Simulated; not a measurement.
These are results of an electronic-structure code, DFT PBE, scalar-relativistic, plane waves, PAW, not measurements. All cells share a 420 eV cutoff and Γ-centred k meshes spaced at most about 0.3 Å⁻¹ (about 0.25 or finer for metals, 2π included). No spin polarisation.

All energies are static (0 K, no zero-point motion).

Problem. Which of these relaxed structures of Zr₂H is the lowest in energy?
1.

```xyz
6
Lattice="-2.3246 2.3246 4.4115 2.3246 -2.3246 4.4115 2.3246 2.3246 -4.4115" Properties=species:S:1:pos:R:3 pbc="T T T"
Zr    0.0000    0.0000    6.6113
Zr    0.0000    0.0000    2.2116
Zr    2.3246    0.0000    0.0059
Zr    2.3246    0.0000    4.4056
H     0.0000    0.0000    0.0000
H     0.0000    2.3246    2.2057
```

2.

```xyz
6
Lattice="4.6487 0.0000 0.0000 0.0000 4.6487 0.0000 0.0000 0.0000 4.6487" Properties=species:S:1:pos:R:3 pbc="T T T"
Zr    3.4865    1.1622    1.1622
Zr    3.4865    3.4865    3.4865
Zr    1.1622    3.4865    1.1622
Zr    1.1622    1.1622    3.4865
H     2.3243    2.3243    2.3243
H     0.0000    0.0000    0.0000
```

3.

```xyz
6
Lattice="5.3800 0.0000 0.0000 0.0000 5.3800 0.0000 0.0000 0.0000 3.3260" Properties=species:S:1:pos:R:3 pbc="T T T"
Zr    4.1907    1.1893    1.6630
Zr    1.1893    4.1907    1.6630
Zr    1.5007    1.5007    0.0000
Zr    3.8793    3.8793    0.0000
H     2.6900    2.6900    1.6630
H     0.0000    0.0000    0.0000
```

Solution. 2. The next of these, cell 1, lies 66 meV/atom higher. Forms: cell 2 cuprite type, Pn-3m; cell 1 anti-anatase type, I4_1/amd; cell 3 anti-rutile type, P4_2/mnm. Counting H atoms around Zr (those within 1.25 times the shortest such distance or 1.15 times the sum of covalent radii, 1.27 where that leaves under three; a plus sign parts nearer from farther groups): cell 2 has Zr 2; cell 1 has Zr 3; cell 3 has Zr 1+2. All come from invented guesses.

The k mesh leaves some 4 meV/atom of noise in the energy of each metallic cell. With hydrogen, zero-point motion can shift such differences by 10 meV/atom or more. Cells relaxed within their symmetry can be saddle points. Some structure types and database cells were kept out of the candidates from the start, so a known form may be missing.
